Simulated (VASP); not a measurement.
# CdO (Pm-3m) in VASP: a series of runs, part 2 of 2

VASP 6.6.1.

## Step 5: Relaxation of cell and atoms, PBE, target pressure 18 GPa, at which the enthalpy is minimised

The input, INCAR:

```
SYSTEM = CdO
PREC = Accurate
ENCUT = 520
EDIFF = 1E-7
ISMEAR = 0
SIGMA = 0.1
LREAL = .False.
LASPH = .True.
NELM = 80
ALGO = Normal
ISIF = 3
LWAVE = .False.
LCHARG = .False.
GGA = PE
IBRION = 2
NSW = 80
EDIFFG = -0.002
PSTRESS = 180.0
```

The input, KPOINTS:

```
Automatic mesh
0
Gamma
  4 4 4
  0 0 0
```

The input, POSCAR:

```
CdO                                     
1.0
    2.7447095591      0.0000000000      0.0000000000
   -0.0000000000      2.7447095591      0.0000000000
   -0.0000000000      0.0000000000      2.7447095591
  Cd              O             
     1     1
Direct
     0.0000000000000000    0.0000000000000000    0.0000000000000000
     0.5000000000000000    0.5000000000000000    0.5000000000000000
```

Run with:

```sh
cat potpaw_PBE.64/Cd/POTCAR potpaw_PBE.64/O/POTCAR > POTCAR
mpirun -np 1 vasp_std > vasp.out
```

Wall time 24 s (1 thread of AMD EPYC 7R13 (Zen 3), shared host); peak memory 0.1 GiB.

Results (log left out):

| Quantity | Value |
| --- | --- |
| Free energy | -6.7629 eV |
| Relaxed volume | 11.43 Å³/atom |
| Relaxed cell | a = 2.838 Å, b = 2.838 Å, c = 2.838 Å, α = 90.00°, β = 90.00°, γ = 90.00° |
| Space group after relaxing (to 0.05 Å) | Pm-3m (No. 221) |
| Energy change on relaxing (the enthalpy is what falls) | -207.0 meV/atom |
| Ionic steps | 18 |
| Pressure after relaxing | 18.0 GPa |
| Band gap on the k mesh | none (metal or under the smearing width) |

The path:
| step | energy change (eV) | largest force (eV/Å) | pressure (GPa) | volume (Å³) |
| --- | --- | --- | --- | --- |
| 1 | 0.0000 | 0.0000 | 45.01 | 20.68 |
| 2 | -0.5190 | 0.0000 | -5.52 | 26.34 |
| 3 | -0.4230 | 0.0000 | 17.18 | 22.94 |
| 4 | -0.4146 | 0.0000 | 17.95 | 22.87 |
| 5 | -0.4095 | 0.0000 | 18.38 | 22.82 |
| 6 | -0.4096 | 0.0000 | 18.37 | 22.82 |
| 7 | -0.4101 | 0.0000 | 18.33 | 22.83 |
| 8 | -0.4101 | 0.0000 | 18.34 | 22.83 |
| 9 | -0.4101 | 0.0000 | 18.34 | 22.83 |
| 10 | -0.4101 | 0.0000 | 18.34 | 22.83 |
| 11 | -0.4102 | 0.0000 | 18.34 | 22.83 |
| 12 | -0.4103 | 0.0000 | 18.32 | 22.83 |
| 13 | -0.4104 | 0.0000 | 18.30 | 22.83 |
| 14 | -0.4108 | 0.0000 | 18.27 | 22.83 |
| 15 | -0.4116 | 0.0000 | 18.20 | 22.84 |
| 16 | -0.4131 | 0.0000 | 18.07 | 22.85 |
| 17 | -0.4161 | 0.0000 | 17.82 | 22.88 |
| 18 | -0.4140 | 0.0000 | 18.00 | 22.86 |

Final structure:
```
CELL_PARAMETERS angstrom
2.83810 0.00000 0.00000
0.00000 2.83810 0.00000
0.00000 0.00000 2.83810
ATOMIC_POSITIONS crystal
Cd 0.00000 0.00000 0.00000
O 0.50000 0.50000 0.50000
```

Levels at points of the mesh, in eV from the Fermi level:
```
           k point  band 7  band 8  band 9  band 10  band 11  band 12
(0.00, 0.00, 0.00)   -1.35   -1.33   -1.33    -1.33    14.62    14.62
(0.50, 0.00, 0.00)   -4.56   -0.07   -0.07     4.55     6.10    14.79
(0.50, 0.50, 0.00)   -4.36   -4.36   -0.53     3.57     9.38     9.38
(0.50, 0.50, 0.50)   -0.93   -0.93   -0.93     5.74     5.74     5.74
```

Caveat: the k mesh is coarse (spacing up to 0.57 Å⁻¹), so the values aren't converged; the cell is relaxed towards a set pressure, so the enthalpy falls and the energy may rise.

## Step 6: Relaxation of cell and atoms, PBE, target pressure 18 GPa, at which the enthalpy is minimised

This run uses another cell than the first one, of 11.43 Å³/atom, 1.106 times its volume.

INCAR is that of step 5.

KPOINTS is that of step 5.

The input, POSCAR:

```
CdO                                     
1.0
    2.8380993936      0.0000000000     -0.0000000000
    0.0000000000      2.8380993936      0.0000000000
    0.0000000000     -0.0000000000      2.8380993936
  Cd              O             
     1     1
Direct
     0.0000000000000000    0.0000000000000000    0.0000000000000000
     0.5000000000000000    0.5000000000000000    0.5000000000000000
```

Potentials or basis: VASP PAW PBE potentials, release 64 (Cd, O).

Run with:

```sh
cat potpaw_PBE.64/Cd/POTCAR potpaw_PBE.64/O/POTCAR > POTCAR
mpirun -np 1 vasp_std > vasp.out
```

OUTCAR:

```text
SYSTEM = CdO
   PREC = Accurate
   ENCUT = 520
   EDIFF = 1E-7
   ISMEAR = 0
   LREAL = .False.
   LASPH = .True.
   NELM = 80
   ISIF = 3
   GGA = PE
   IBRION = 2
   NSW = 80
   EDIFFG = -0.002
   PSTRESS = 180.0

 ion  position               nearest neighbor table
   1  0.000  0.000  0.000-   2 2.46   2 2.46   2 2.46   2 2.46   2 2.46   2 2.46   2 2.46   2 2.46

   2  0.500  0.500  0.500-   1 2.46   1 2.46   1 2.46   1 2.46   1 2.46   1 2.46   1 2.46   1 2.46

  LATTYP: Found a simple cubic cell.
 ALAT       =     2.8380993936

  Lattice vectors:

 A1 = (   2.8380993936,   0.0000000000,   0.0000000000)
 A2 = (   0.0000000000,   2.8380993936,   0.0000000000)
 A3 = (   0.0000000000,   0.0000000000,   2.8380993936)

Analysis of symmetry for initial positions (statically):
=====================================================================
 Subroutine PRICEL returns:
 Original cell was already a primitive cell.

 Routine SETGRP: Setting up the symmetry group for a
 simple cubic supercell.

 Subroutine GETGRP returns: Found 48 space group operations
 (whereof 48 operations were pure point group operations)
 out of a pool of 48 trial point group operations.

The static configuration has the point symmetry O_h .

Analysis of symmetry for dynamics (positions and initial velocities):
=====================================================================
 Subroutine PRICEL returns:
 Original cell was already a primitive cell.

 Routine SETGRP: Setting up the symmetry group for a
 simple cubic supercell.

 Subroutine GETGRP returns: Found 48 space group operations
 (whereof 48 operations were pure point group operations)
 out of a pool of 48 trial point group operations.

The dynamic configuration has the point symmetry O_h .

 Subroutine INISYM returns: Found 48 space group operations
 (whereof 48 operations are pure point group operations),
 and found     1 'primitive' translations

----------------------------------------------------------------------------------------

                                     Primitive cell

  volume of cell :      22.8603

  direct lattice vectors                    reciprocal lattice vectors
     2.838099394  0.000000000  0.000000000     0.352348477  0.000000000  0.000000000
     0.000000000  2.838099394  0.000000000     0.000000000  0.352348477  0.000000000
     0.000000000  0.000000000  2.838099394     0.000000000  0.000000000  0.352348477

  length of vectors
     2.838099394  2.838099394  2.838099394     0.352348477  0.352348477  0.352348477

  position of ions in fractional coordinates (direct lattice)
     0.000000000  0.000000000  0.000000000
     0.500000000  0.500000000  0.500000000

  ion indices of the primitive-cell ions
   primitive index   ion index
                 1           1
                 2           2

----------------------------------------------------------------------------------------

 KPOINTS: Automatic mesh

Automatic generation of k-mesh.
 Grid dimensions read from file:
 generate k-points for:    4    4    4

 Generating k-lattice:

  Cartesian coordinates                     Fractional coordinates (reciprocal lattice)
     0.088087119  0.000000000  0.000000000     0.250000000  0.000000000  0.000000000
     0.000000000  0.088087119  0.000000000     0.000000000  0.250000000  0.000000000
     0.000000000  0.000000000  0.088087119     0.000000000  0.000000000  0.250000000

  Length of vectors
     0.088087119  0.088087119  0.088087119

  Shift w.r.t. Gamma in fractional coordinates (k-lattice)
     0.000000000  0.000000000  0.000000000

 Subroutine IBZKPT returns following result:
 ===========================================

 Found     10 irreducible k-points:

 Following reciprocal coordinates:
            Coordinates               Weight
  0.000000  0.000000  0.000000      1.000000
  0.250000  0.000000  0.000000      6.000000
  0.500000  0.000000  0.000000      3.000000
  0.250000  0.250000  0.000000     12.000000
  0.500000  0.250000  0.000000     12.000000
  0.500000  0.500000  0.000000      3.000000
  0.250000  0.250000  0.250000      8.000000
  0.500000  0.250000  0.250000     12.000000
  0.500000  0.500000  0.250000      6.000000
  0.500000  0.500000  0.500000      1.000000
   k-points           NKPTS =     10   k-points in BZ     NKDIM =     10   number of bands    NBANDS=     13
   number of dos      NEDOS =    301   number of ions     NIONS =      2
   total plane-waves  NPLWV =  13824
   dimension x,y,z NGX =    24 NGY =   24 NGZ =   24
   dimension x,y,z NGXF=    48 NGYF=   48 NGZF=   48
   ions per type =               1   1
   NGX,Y,Z   is equivalent  to a cutoff of  14.06, 14.06, 14.06 a.u.
   NGXF,Y,Z  is equivalent  to a cutoff of  28.12, 28.12, 28.12 a.u.
 SYSTEM =  CdO
   PREC   = accura    normal or accurate (medium, high low for compatibility)
   ISTART =      0    job   : 0-new  1-cont  2-samecut
   ICHARG =      2    charge: 1-file 2-atom 10-const
   ISPIN  =      1    spin polarized calculation?
   LNONCOLLINEAR =      F non collinear calculations
   LSORBIT =      F    spin-orbit coupling
   LASPH  =      T    aspherical Exc in radial PAW
   ENCUT  =  520.0 eV  38.22 Ry    6.18 a.u.   5.28  5.28  5.28*2*pi/ulx,y,z
   NELM   =     80;   NELMIN=  2; NELMDL= -5     # of ELM steps
   EDIFF  = 0.1E-06   stopping-criterion for ELM
   LREAL  =      F    real-space projection
   EDIFFG = -.2E-02   stopping-criterion for IOM
   NSW    =     80    number of steps for IOM
   IBRION =      2    ionic relax: 0-MD 1-quasi-New 2-CG
   NFREE  =      1    steps in history (QN), initial steepest desc. (CG)
   ISIF   =      3    stress and relaxation
   ISYM   =      2    0-nonsym 1-usesym 2-fastsym
   POTIM  = 0.5000    time-step for ionic-motion
   TEBEG  =    0.0;   TEEND  =   0.0 temperature during run
   PSTRESS=  180.0 pullay stress
   NELECT =      18.0000    total number of electrons
   NUPDOWN=      -1.0000    fix difference up-down
   EMIN   =  10.00;   EMAX   =-10.00  energy-range for DOS
   EFERMI =   0.00;   METHOD = LEGACY
   ISMEAR =     0;   SIGMA  =   0.10  broadening in eV -4-tet -1-fermi 0-gaus
   EFERMI_NEDOS =   21; number of points for ismear=-14 and -15
   IALGO  =     38    algorithm
   IMIX   =      4    mixing-type and parameters
     AMIX     =   0.40;   BMIX     =  1.00
     AMIX_MAG =   1.60;   BMIX_MAG =  1.00
  volume/ion in A,a.u.               =      11.43        77.13
  Fermi-wavevector in a.u.,A,eV,Ry     =   1.511720  2.856737 31.093364  2.285298
  Thomas-Fermi vector in A             =   2.621740
   LORBIT       =      0    0 simple, 1 ext, 2 COOP (PROOUT), +10 PAW based schemes
   GGA     = PE    functional components
   LHFCALC =     F    Hartree Fock is set to
   AEXX    =    0.0000 exact exchange contribution
   IVDW    =     0    specifies the selected vdW correction
   LEPSILON=     F    determine dielectric tensor
   LRPA    =     F    only Hartree local field effects (RPA)
 conjugate gradient relaxation of ions
 non-spin polarized calculation
 Gauss-broadening in eV      SIGMA  =   0.10
  energy-cutoff  :      520.00
  volume of cell :       22.86
 maximum number of plane-waves:       627
 NGX is ok and might be reduce to    24
   NGX = 11   NGY = 11   NGZ = 11

--------------------------------------- Ionic step        1  -------------------------------------------

 number of electron      18.0000012 magnetization

 Free energy of the ion-electron system (eV)
  ---------------------------------------------------
  ext. energy  EPLUGINS =         0.00000000
  ---------------------------------------------------
  free energy    TOTEN  =        -6.76629278 eV

  energy without entropy =       -6.76297828  energy(sigma->0) =       -6.76463553

------------------------ aborting loop because EDIFF is reached ----------------------------------------

  FORCE on cell =-STRESS in cart. coord.  units (eV):
  Direction    XX          YY          ZZ          XY          YZ          ZX
  --------------------------------------------------------------------------------------
  -------------------------------------------------------------------------------------
  Total        2.6032634      2.6032634      2.6032634     -0.0000000     -0.0000000      0.0000000
  in kB      182.4508492    182.4508492    182.4508492     -0.0000000     -0.0000000      0.0000000
  external PRESSURE =       2.4508492 kB  Pullay stress =     180.0000000 kB
[... 61 lines left out ...]
  enthalpy is  TOTEN    =        -4.1979906080 eV   P V=        2.5747985554

--------------------------------------- Ionic step        3  -------------------------------------------

 number of electron      18.0000012 magnetization

 Free energy of the ion-electron system (eV)
  ---------------------------------------------------
  ext. energy  EPLUGINS =         0.00000000
  ---------------------------------------------------
  free energy    TOTEN  =        -6.76927467 eV

  energy without entropy =       -6.76596007  energy(sigma->0) =       -6.76761737

 E-fermi :   3.3641     XC(G=0): -12.5678

 val. band max:        3.2956550544   @ k =   0.5000   0.0000   0.0000
 cond. band min:       5.1843858406   @ k =   0.2500   0.0000   0.0000
 fundamental gap:      1.8887307862
 Fermi energy:         3.3640750109

 k-point     1 :       0.0000    0.0000    0.0000
  band No.  band energies     occupation
      1     -14.5335      2.00000
      2      -5.2673      2.00000
      3      -5.2673      2.00000
      4      -3.3763      2.00000
      5      -3.3763      2.00000
      6      -3.3763      2.00000
      7       2.0099      2.00000
      8       2.0381      2.00000
      9       2.0381      2.00000
     10       2.0381      2.00000
     11      17.9765      0.00000
     12      17.9765      0.00000
     13      20.3399      0.00000
[... 171 lines left out ...]
  FREE ENERGIE OF THE ION-ELECTRON SYSTEM (eV)
  ---------------------------------------------------
  free  energy   TOTEN  =        -6.7692746717 eV

  energy  without entropy=       -6.7659600685  energy(sigma->0) =       -6.76761737

  enthalpy is  TOTEN    =        -4.1980190311 eV   P V=        2.5712556406

 reached required accuracy - stopping structural energy minimisation
```

OSZICAR:

```text
N       E                     dE             d eps       ncg     rms          rms(c)
DAV:   1     0.115438742399E+03    0.11544E+03   -0.11076E+04   284   0.147E+03
DAV:   2    -0.522358654624E+01   -0.12066E+03   -0.11232E+03   290   0.339E+02
DAV:   3    -0.877762754489E+01   -0.35540E+01   -0.35472E+01   275   0.637E+01
[... 24 lines left out ...]
DAV:   3    -0.676927524789E+01    0.27428E-04   -0.65822E-05   285   0.146E-01    0.418E-02
DAV:   4    -0.676927399130E+01    0.12566E-05   -0.42361E-06   265   0.228E-02    0.213E-02
DAV:   5    -0.676927453538E+01   -0.54408E-06   -0.53599E-07   265   0.103E-02    0.158E-03
DAV:   6    -0.676927469753E+01   -0.16215E-06   -0.56849E-08   130   0.279E-03    0.110E-03
DAV:   7    -0.676927467170E+01    0.25827E-07   -0.29452E-09   130   0.735E-04
   3 F= -.41980190E+01 E0= -.41963617E+01  d E =-.201851E-04
```

It took 8.2 s on 1 thread of AMD EPYC 7R13 (Zen 3), shared host; peak memory 0.11 GiB.

What came out:

* Free energy: -6.7693 eV
* Relaxed volume: 11.44 Å³/atom
* Relaxed cell: a = 2.839 Å, b = 2.839 Å, c = 2.839 Å, α = 90.00°, β = 90.00°, γ = 90.00°
* Space group after relaxing (to 0.05 Å): Pm-3m (No. 221)
* Energy change on relaxing (the enthalpy is what falls): -1.5 meV/atom
* Ionic steps: 3
* Pressure after relaxing: 18.0 GPa
* Band gap on the k mesh: none (metal or under the smearing width)

The path:
```tsv
step	energy change (eV)	largest force (eV/Å)	pressure (GPa)	volume (Å³)
1	0.0000	0.0000	18.25	22.86
2	-0.0065	0.0000	17.71	22.92
3	-0.0030	0.0000	18.01	22.89
```

Final structure:
```xyz
2
Lattice="2.8392 0.0000 0.0000 0.0000 2.8392 0.0000 0.0000 0.0000 2.8392" Properties=species:S:1:pos:R:3 pbc="T T T"
Cd    0.0000    0.0000    0.0000
O     1.4196    1.4196    1.4196
```

Caveat: the k mesh is coarse (spacing up to 0.55 Å⁻¹), so the values aren't converged; the cell is relaxed towards a set pressure, so the enthalpy falls and the energy may rise.

## Step 7: Overview

```tsv
cell	target pressure	gap on the mesh (eV)	pressure (GPa)
relaxed to 45 GPa	45 GPa	none	45.0
relaxed to 112.5 GPa	112.5 GPa	none	112.5
relaxed to 18 GPa	18 GPa	none	18.0
```

Alike in all rows: task relaxation of cell and atoms; level PBE; potentials or basis VASP PAW PBE potentials, release 64 (Cd, O); no spin polarisation; k mesh 4 × 4 × 4; cutoff (eV) 520; smearing gaussian 0.1 eV; the mesh is coarse, so values aren't converged.

Caveats: all runs use coarse meshes; the cell is relaxed towards a set pressure, so the enthalpy falls and the energy may rise.

Total energies depend on the potentials used, so only differences within one code and one set of settings carry meaning.
